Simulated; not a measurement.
Below is a relaxed structure of AlO4. The cell was found from a structure generator's guess, not taken from experiment.

These are results of DFT PBE, scalar-relativistic, plane waves, PAW, not measurements. Cutoff 420 eV, Γ-centred mesh, Gaussian smearing, collinear spin.

```cif
data_structure
_symmetry_space_group_name_H-M 'P 1'
_symmetry_Int_Tables_number 1
_cell_length_a 3.9317
_cell_length_b 3.9317
_cell_length_c 3.9317
_cell_angle_alpha 109.471
_cell_angle_beta 109.471
_cell_angle_gamma 109.471
_cell_volume 46.79
loop_
_atom_site_label
_atom_site_type_symbol
_atom_site_fract_x
_atom_site_fract_y
_atom_site_fract_z
_atom_site_occupancy
Al1 Al 0.00000 0.00000 0.00000 1
O1 O 0.50000 0.50000 0.50000 1
O2 O 0.50000 0.00000 0.00000 1
O3 O 0.00000 0.00000 0.50000 1
O4 O 0.00000 0.50000 0.00000 1
```

Formation energies are uncorrected and refer to the elements' standard structures at the same level (O₂ as a molecule).

(1) What space group does it have?

(2) What is its formation energy per atom?

(3) Is it a metal?

(4) Which magnetic moments does it keep?

Answers

(1) Im-3m (No. 229). Conventional cell: a = 4.540 Å. Around Al lie 8 O at 1.97 Å; O is surrounded by 2 Al at 1.97 Å and 6 O at 2.27 Å.

(2) −0.19 eV/atom.

(3) Yes, bands cross the Fermi level on the 12×12×12 mesh.

(4) 0.40 μB per atom net, the space between the atoms included; by site: O 0.5 (×4) μB.

The last run used collinear spin, a 12×12×12 mesh for its 5-atom cell and Gaussian smearing of 0.10 eV. Another magnetic order may lie lower. A structure relaxed within its symmetry needn't be a true minimum. Another cell of AlO4 relaxed alike, in Pm-3m, lies 147 meV/atom lower, so this cell isn't the stable form at this level.

Wall time of the runs with 5 atoms in the input, where recorded: PBE single point, 5.3 s; PBE cell relaxation (3 runs), 15 to 54 s each. They ran on one thread of Intel Xeon at 2.7 GHz. Launch command: `dft run input.yaml --threads 1 --pin off --max-ram 2560MiB --backend cpu --events-out ev --progress --plain --runs-dir out`. The times give a sense of scale, and aren't a controlled comparison. The hosts were shared with other jobs. The program was a development build.
